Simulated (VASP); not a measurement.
The system is SnF3.

```
CELL_PARAMETERS angstrom
-2.07981 2.07981 3.75326
2.07981 -2.07981 3.75326
2.07981 2.07981 -3.75326
ATOMIC_POSITIONS crystal
Sn 0.00000 0.00000 0.00000
F 0.73443 0.73443 0.00000
F 0.26557 0.26557 0.00000
F 0.50000 0.50000 0.00000
```

The cell was built by a generator and needn't be a form met in nature.

| Quantity | Value |
| --- | --- |
| Program | VASP 6.6.1 |
| Task | relaxation of cell and atoms |
| Functional | PBE |
| Potentials or basis | VASP PAW PBE potentials, release 64 (Sn_d, F) |
| Cutoff | 520 eV |
| k mesh | 7 × 7 × 7 |
| Occupations | gaussian, width 0.15 eV |
| Spin | no spin polarisation |

At the start: pressure 16.5 GPa; volume 16.24 Å³/atom.

Question: How do energy, volume and symmetry change on relaxing?

Answer: Over 13 steps the energy falls by 690.9 meV/atom and the volume is 14.61 Å³/atom (-10.0 %); space group I4/mmm (No. 139, to 0.05 Å).

Step by step:
```csv
step,energy change (eV),largest force (eV/Å),pressure (GPa),volume (Å³)
1,0.0000,3.0359,16.53,64.94
2,-0.5321,2.0382,-16.94,80.07
3,-1.4942,1.9037,-6.30,72.68
4,-1.4995,1.8921,-5.86,72.27
5,-1.4991,1.8921,-4.92,71.95
6,-1.9248,1.3244,-3.15,67.86
7,-2.1822,0.9300,4.78,62.15
8,-2.1879,0.1850,2.28,63.42
9,-2.3647,0.3571,1.75,62.29
10,-2.6739,0.9208,4.10,58.76
11,-2.6962,1.1617,5.32,57.29
12,-2.7600,0.2914,-0.70,58.74
13,-2.7637,0.0520,0.49,58.46
```

Final structure:
```cif
data_structure
_symmetry_space_group_name_H-M 'P 1'
_symmetry_Int_Tables_number 1
_cell_length_a 5.2252
_cell_length_b 5.2252
_cell_length_c 5.2252
_cell_angle_alpha 139.986
_cell_angle_beta 139.986
_cell_angle_gamma 57.874
_cell_volume 58.46
loop_
_atom_site_label
_atom_site_type_symbol
_atom_site_fract_x
_atom_site_fract_y
_atom_site_fract_z
_atom_site_occupancy
Sn1 Sn 0.00000 0.00000 0.00000 1
F1 F 0.78716 0.78716 0.00000 1
F2 F 0.21284 0.21284 0.00000 1
F3 F 0.50000 0.50000 0.00000 1
```

Caveat: an odd number of electrons without spin polarisation forces a metal; a magnetic or distorted state may lie lower.

Cost: the PBE cell relaxation behind this (4 atoms in its input) took 2.1 min of wall time on one MPI rank of Intel Xeon 6975P-C (Granite Rapids). Command: `mpirun -np 1 vasp_std > vasp.out`. The host was shared with other jobs, which can slow a run.
